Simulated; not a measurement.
## What strain does to LuBi (zincblende)

LuBi (zincblende), relaxed with r2SCAN. Space group F-43m (No. 216), cubic; a = 6.925 Å in the conventional setting, 41.51 Å³ an atom. Lu is surrounded by 4 Bi at 3.00 Å; Bi is surrounded by 4 Lu at 3.00 Å.

The axes x, y and z are those of this cell:
```yaml
crystal:
  lattice:
    - [0.00000, 3.46236, 3.46236]
    - [3.46236, 0.00000, 3.46236]
    - [3.46236, 3.46236, 0.00000]
  atoms:
    - { symbol: Lu, position: [0.00000, 0.00000, 0.00000] }
    - { symbol: Bi, position: [0.25000, 0.25000, 0.25000] }
```

Unstrained: With r2SCAN the gap is 1.814 eV and direct, at X. With HSE06 the gap is 2.138 eV and direct, at X. Meshes: r2SCAN 6×6×6, HSE06 4×4×4. Strains are changes of length per length, and xy shears are angles. After each strain the atoms were relaxed again with r2SCAN within the symmetry that the strain leaves, so tilts or polar shifts that break it weren't tested; points keep the names that they have in the unstrained zone. All values are calculated for a non-magnetic cell, which may be hypothetical.

Changes of the least gap in eV (an overlap counts as a negative gap):

| strain | volume change (%) | space group | r2SCAN | HSE06 | energy rise, r2SCAN (meV/atom) |
| --- | --- | --- | --- | --- | --- |
| isotropic +5.43 % on every length | +17.2 | F-43m | -0.017 | -0.267 | 113.2 |
| biaxial +2.27 % in x and y, z held | +4.6 | I-4m2 | -0.015 | -0.013 | 10.4 |
| xy shear, engineering strain (angle) +3.97 % | 0.0 | Imm2 | -0.159 | -0.169 | 1.7 |

Isotropic +5.43 % on every length. HSE06: the gap goes from 2.138 to 1.871 eV (-0.267 eV); it turns from direct (X) to indirect (Γ–K (0.67) → Γ). Stress change with r2SCAN, compression positive: xx -4.41, yy -4.41, zz -4.41 GPa.

Biaxial +2.27 % in x and y, z held. HSE06: the gap goes from 2.138 to 2.125 eV (-0.013 eV). Stress change with r2SCAN, compression positive: xx -1.65, yy -1.65, zz -1.45 GPa.

Xy shear, engineering strain (angle) +3.97 %. HSE06: the gap goes from 2.138 to 1.969 eV (-0.169 eV). Stress change with r2SCAN, compression positive: xx -0.01, yy -0.01, zz -0.07, xy -0.34 GPa.

Spin-orbit coupling is left out; in compounds of Pb, Bi, Tl or Hg it can lower a gap by up to about 1 eV, split its edges or invert the bands.

Where an edge lies off the special points, it is a point of the mesh or the k point where a search put PBE's edge or least direct gap, reused for the other functionals, whose own edges may lie a little apart.

The meshes of the hybrids are coarse, so their gaps aren't converged to the digits shown.

Wall time of the runs with 2 atoms in the input: r2SCAN single point (4 runs), 6.9 to 14 s each; HSE06 single point (4 runs), 61 s to 1.7 min each. They ran on 2 to 4 threads of Arm Neoverse N1 (where recorded). This isn't a like-for-like benchmark. Some hosts were shared with other jobs. The program was a development build.
